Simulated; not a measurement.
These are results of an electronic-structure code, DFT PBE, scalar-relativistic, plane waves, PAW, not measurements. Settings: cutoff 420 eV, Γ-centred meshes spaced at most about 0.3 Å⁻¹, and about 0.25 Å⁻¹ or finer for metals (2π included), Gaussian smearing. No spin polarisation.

Each guess is relaxed in cell and atoms at zero pressure, on a coarse mesh first where it starts far from rest and then on a converged one. The steps can't lower the symmetry of the start, but it can rise. Energies are static (0 K, no zero-point motion).

Two unrelaxed guesses for CdSe:

A.

```yaml
crystal:
  lattice:
    - [3.91468, 0.00000, 0.00000]
    - [-1.95734, 3.39021, 0.00000]
    - [0.00000, 0.00000, 6.44979]
  atoms:
    - { symbol: Cd, position: [0.00000, 0.00000, 0.00000] }
    - { symbol: Cd, position: [0.00000, 0.00000, 0.50000] }
    - { symbol: Se, position: [0.33333, 0.66667, 0.75000] }
    - { symbol: Se, position: [0.66667, 0.33333, 0.25000] }
```

B.

```yaml
crystal:
  lattice:
    - [3.78915, 0.00000, 0.00000]
    - [0.00000, 4.27707, 0.00000]
    - [0.00000, 0.00000, 9.88224]
  atoms:
    - { symbol: Cd, position: [0.50000, 0.50000, 0.17805] }
    - { symbol: Cd, position: [0.50000, 0.50000, 0.82195] }
    - { symbol: Cd, position: [0.00000, 0.00000, 0.50000] }
    - { symbol: Se, position: [0.50000, 0.00000, 0.32195] }
    - { symbol: Se, position: [0.00000, 0.50000, 0.00000] }
    - { symbol: Se, position: [0.50000, 0.00000, 0.67805] }
```

Question: Do they relax into the same structure? If not, which is lower?

Answer: No. A ends lower, by 30 meV/atom. A: P6_3/mmc at 21.4 Å³/atom → P6_3/mmc (nickel arsenide type) at 23.9 Å³/atom; B: Pmmm at 26.7 Å³/atom → Pmmm at 30.6 Å³/atom. Counting Se atoms around Cd (those within 1.25 times the shortest such distance or 1.15 times the sum of covalent radii), the end of A has Cd 6 and the end of B has Cd 4. End of A. Conventional cell: a = 4.063 Å, c = 6.697 Å. Cd has 6 Se at 2.88 Å and 2 Cd at 3.35 Å; around Se lie 6 Cd at 2.88 Å. End of B. Conventional cell: a = 4.079 Å, b = 4.358 Å, c = 10.339 Å. Around Cd on a site of symmetry mm2 lie 4 Se at 2.68–2.70 Å; around Cd on a site of symmetry mmm lie 4 Se at 2.75 Å; around Se on a site of symmetry mm2 lie 4 Cd at 2.68–2.75 Å; 1 more site not described.

Cells without such a test can be saddle points. Shaken at random and relaxed again, the end of A came back. Neither end is the lowest form computed: that has the zinc blende type, space group F-43m (No. 216), is reached from a Materials Project cell and lies 173 meV/atom below the better end. For metals, differences of a few meV/atom aren't resolved. Some candidate types were left out of the draw beforehand, so a known form may be missing.
